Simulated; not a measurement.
PbO-type LuAs

Method: PBE, scalar-relativistic; no spin polarisation; PAW, 420 eV, Γ-centred 8×8×10 mesh, 0.05 eV Gaussian smearing; PAW files: the program's generated set soft_2.

```
Lu As
1.0
     5.00441    0.00000    0.00000
     0.00000    5.00441    0.00000
     0.00000    0.00000    3.48288
Lu As
2 2
Direct
  0.50000 0.00000 0.43014
  0.00000 0.50000 0.56986
  0.00000 0.00000 0.00000
  0.50000 0.50000 0.00000
```

This is a trial structure: such lanthanide and actinide compounds mostly take the rock-salt structure.

The cell above was scaled in volume, and shape and atoms were relaxed at each volume within its symmetry. Energies are counted from the cell above.

| V (Å³/atom) | ΔE (meV/atom) | P (GPa) |
| --- | --- | --- |
| 20.61 | 16.8 | 4.7 |
| 20.93 | 8.6 | 3.3 |
| 21.37 | 2.1 | 1.5 |
| 21.81 | 0.0 | 0.0 |
| 22.24 | ? | ? |
| 22.68 | 7.3 | -2.6 |
| 23.33 | 21.0 | -4.0 |
| 23.99 | 39.8 | -5.0 |

(1) Fill in the withheld row.

(2) What do the points give for the equilibrium volume, the bulk modulus and its pressure derivative (third-order Birch–Murnaghan)?

Answers:

(1) ΔE (meV/atom): 1.9, P (GPa): -1.4.

(2) V0 = 21.80 Å³/atom, B0 = 72 GPa, B0′ isn't fixed: the energies give 5.9, and a fit of the pressures differs by over 0.35.

B0·V0 = 72.4 GPa × 21.80 Å³ = 9.86 eV/atom sets the scale: near the minimum ΔE ≈ ½ B0 V0 x², with x = V/V0 − 1, and a pressure of 0.7 GPa squeezes the volume by about 1 %. At the ends of the curve: x = −5.5 % predicts 14.8 meV/atom and the run gives 16.8; x = +10.0 % predicts 49.6 meV/atom and the run gives 39.8. The lopsidedness is anharmonic: atoms resist being pushed together more than being pulled apart.

Scalar-relativistic only: spin–orbit splittings of the heavy atoms' levels are missing. The run is a metal.

Wall times with 4 atoms in the input, where recorded: PBE fixed-volume relaxation (7 runs), 41 to 67 s each; PBE single point, 67 s. They ran on 2 threads of Arm Neoverse V2. Launch command: `dft run input.yaml --threads 2 --pin off --max-ram 2662MiB --backend cpu --events-out ev --progress --plain --runs-dir out`. Each time covers all that its run computed. The hosts were shared, so the times are rough. The program was a development build.
